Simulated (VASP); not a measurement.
Here is a VASP 6.6.1 calculation.

Contents of INCAR:

```
  PREC = Accurate
  ENCUT = 520
  EDIFF = 1E-7
  ISMEAR = -1
  SIGMA = 0.05
  LREAL = F
  LASPH = T
  NELM = 100
  ALGO = Fast
  ISIF = 2
  LWAVE = F
  LCHARG = F
  GGA = PE
  NBANDS = 50
```

Contents of KPOINTS:

```
Automatic mesh
0
Gamma
  3 3 3
```

POSCAR

```
C5Cl8
1.0
   -4.0286280000      4.0046010000      3.9771060000
    3.9208360000     -4.0115280000      3.8762410000
    4.0764280000      4.0593270000     -3.9840330000
C Cl
5 8
Direct
    0.2366221868      0.6022767411      0.3427796195
    0.3706304448      0.2591114449      0.5979732026
    0.7766255515      0.8551448270      0.1246630186
    0.0924221307      0.7371838495      0.8785165365
    0.6801045444      0.4299950272      0.2831106616
    0.1638758254      0.1735984737      0.1752967533
    0.8597905576      0.5094478900      0.0136447122
    0.5180654589      0.0412780309      0.3636104020
    1.0069015902      0.8226146122      0.5102344391
    0.3539227970      0.5150417533      0.0129942298
    0.6498130494      0.6478325055      0.6588964741
   -0.0196335500      0.3063917444      0.4980617711
    0.5056723409      1.0110096282      0.8572794135
```

Potentials or basis: VASP PAW PBE potentials, release 64 (C, Cl).

Run with:

```console
$ cat potpaw_PBE.64/C/POTCAR potpaw_PBE.64/Cl/POTCAR > POTCAR
$ mpirun -np 1 vasp_std > vasp.out
```

Q: Predict the largest force.

A: 1.841 eV/Å.

Q: What does it give for the pressure?

A: -6.5 GPa.

Forces on the atoms (eV/Å):
```
C   -0.821 -0.589 -0.002
C   -0.977 -0.608  1.316
C   -0.207 -0.054  0.184
C    0.057  0.036 -0.308
C    0.554  0.502  0.889
Cl   0.283 -0.156 -0.834
Cl   0.093  0.462  1.227
Cl   1.162 -0.264 -1.403
Cl  -0.512 -0.508 -0.973
Cl   0.302  0.806  0.629
Cl  -0.753  0.107 -1.091
Cl   0.311 -0.222  0.944
Cl   0.508  0.486 -0.579
```

Caveat: the k mesh is coarse (spacing up to 0.38 Å⁻¹), so the values aren't converged.

The PBE single point behind this (13 atoms in its input) needed 4 min on one MPI rank of Intel Xeon Platinum 8488C (Sapphire Rapids). The host was shared with other jobs, which can slow a run.
